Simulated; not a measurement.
**Computed properties of Ga4Sb3N (ordering on wurtzite)**

All numbers come from a plane-wave code. The calculation is non-magnetic, and the structure need not be a phase that has been made.

Ga4Sb3N as one 8-atom ordering (Pm) on the wurtzite lattice, relaxed with r2SCAN. The symmetry is Pm (No. 6, monoclinic); conventional cell a = 6.633 Å, b = 4.018 Å, c = 7.114 Å, β = 90.6°, 23.70 Å³ an atom. N has 4 Ga at 1.96–2.25 Å; Sb has 4 Ga at 2.61–2.85 Å; Sb has 4 Ga at 2.55–2.75 Å; Sb has 4 Ga at 2.57–2.64 Å; Ga has 1 N at 1.96 Å and 3 Sb at 2.61–2.63 Å; Ga has 4 Sb at 2.55–2.61 Å; Ga has 2 N at 2.25 Å and 2 Sb at 2.75–2.85 Å; Ga has 1 N at 1.98 Å and 3 Sb at 2.64–2.69 Å.

```cif
data_structure
_symmetry_space_group_name_H-M 'Pm'
_symmetry_Int_Tables_number 6
_cell_length_a 6.6334
_cell_length_b 4.0178
_cell_length_c 7.1141
_cell_angle_alpha 90.000
_cell_angle_beta 90.611
_cell_angle_gamma 90.000
_cell_volume 189.59
loop_
_atom_site_label
_atom_site_type_symbol
_atom_site_symmetry_multiplicity
_atom_site_Wyckoff_symbol
_atom_site_fract_x
_atom_site_fract_y
_atom_site_fract_z
_atom_site_occupancy
N1 N 1 a 0.99581 0.00000 0.33738 1
Sb1 Sb 1 b 0.00439 0.50000 0.83522 1
Sb2 Sb 1 b 0.49198 0.50000 0.18842 1
Sb3 Sb 1 a 0.50975 0.00000 0.64110 1
Ga1 Ga 1 a 0.29134 0.00000 0.33353 1
Ga2 Ga 1 b 0.39736 0.50000 0.83942 1
Ga3 Ga 1 b 0.90466 0.50000 0.22361 1
Ga4 Ga 1 a 0.90471 0.00000 0.60131 1
```

On this one geometry the levels give:

| level | k mesh | gap (eV) | kind | edges | least direct gap (eV) | rough cost |
| --- | --- | --- | --- | --- | --- | --- |
| PBE | 4×6×4 | none (overlap 0.28) | – | – | – | 2.6 core-minutes |
| PBE+SOC | 4×6×4 | none (overlap 0.28) | – | – | – | 15 core-minutes |
| r2SCAN | 4×6×4 | none (overlap 0.29) | – | – | – | 2.7 core-minutes |

All runs use a smearing of 0.02 eV.
Wave cutoffs: 420 eV, 500 eV (r2SCAN).
Points off the special ones are mesh points or PBE's searched band edges, reused at the other levels.
Costs come from shared machines and give only the order; PBE's includes the band path. The runs had 4 threads of Arm Neoverse V1, on a shared host.

With r2SCAN the bands overlap by 0.29 eV (counted from 1, band 51 peaks at B and band 52 bottoms out at Γ–Z (0.33 of the way from Γ)): no gap. With PBE+SOC the bands overlap by 0.28 eV (counted from 1, band 102 peaks at k = (1/4, 0, -1/2) and band 103 bottoms out at Γ–Z (0.33 of the way from Γ)): no gap.

No level opens a gap, but no hybrid is among them, and semilocal functionals can close a real gap.

Only the levels marked +SOC include spin-orbit coupling.

Overlapping bands make a metal at that level, for which these meshes are coarse; small forces, stresses and energy differences are uncertain. A small overlap in a semilocal functional can be an artefact that a hybrid or GW lifts.

Coordinates of k points refer to the reciprocal vectors of the primitive cell of the runs.
